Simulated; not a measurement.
The elements of this relaxed trial crystal are hidden behind letters.

```
lattice vectors (Å)
  10.5949    0.0000    0.0000
  -5.2974    9.1754    0.0000
   0.0000    0.0000    3.1279
fractional positions
X 0.5000 0.0000 0.0000
X 0.0000 0.5000 0.0000
X 0.5000 0.5000 0.0000
X 0.0000 0.0000 0.0000
Z 0.3608 0.1804 0.0000
Z 0.8196 0.1804 0.0000
Z 0.8196 0.6392 0.0000
Z 0.1804 0.3608 0.0000
Z 0.1804 0.8196 0.0000
Z 0.6392 0.8196 0.0000
```

These are results of DFT PBE, scalar-relativistic, plane waves, PAW, not measurements. Plane waves to 420 eV, a 6×6×10 mesh through Γ for the 10-atom cell and 0.10 eV Gaussian smearing; no spin polarisation.

```
Space group                                : P6/mmm (No. 191)
Conventional cell                          : a = 10.595 Å, c = 3.128 Å
Volume per atom                            : 30.41 Å³
Density                                    : 7.15 g/cm³
Energy over the elements                   : 0.00 eV/atom
Gap on the 6×6×10 mesh of the 10-atom cell : 0 eV (a metal)
```

Energies are uncorrected and count from the elements' standard states at the same level.

Q: X is a p-block element of period 6 and Z is a p-block element of period 4. Which elements are they?

A: X = Bi, Z = Se, so the formula is Bi2Se3. Density times volume gives a mean mass of 7.15 × 30.41/1.6605 = 130.9 u per atom, and this set has 131.0 u. Around Bi on a site of symmetry mmm lie 4 Se at 2.94 Å and 2 Bi at 3.13 Å; around Bi on a site of symmetry 6/mmm lie 2 Bi at 3.13 Å and 6 Se at 3.31 Å; Se is surrounded by 2 Bi at 2.94 Å, 4 Se at 3.13–3.31 Å and 1 Bi at 3.31 Å. Other sets within the hints have nearly the same mass, so mass alone doesn't settle it; this one was computed.

Spin–orbit coupling, which can matter for Bi, is left out. Symmetry constrained the relaxation, so the result can be a saddle point. Another cell of the same search, in P-3m1, lies 0.39 eV/atom lower, so this cell isn't the stable form at this level.

Timing: 4 of the runs behind this (inputs of 5 to 10 atoms; 1 unconverged or failed) lasted 1.8 to 8.8 min of wall time each, on one thread of Arm Neoverse V1. Launch command: `dft run input.yaml --threads 1 --pin off --max-ram 2560MiB --backend cpu --events-out ev --progress --plain --runs-dir out`. The hosts were shared with other jobs. The program was a development build.
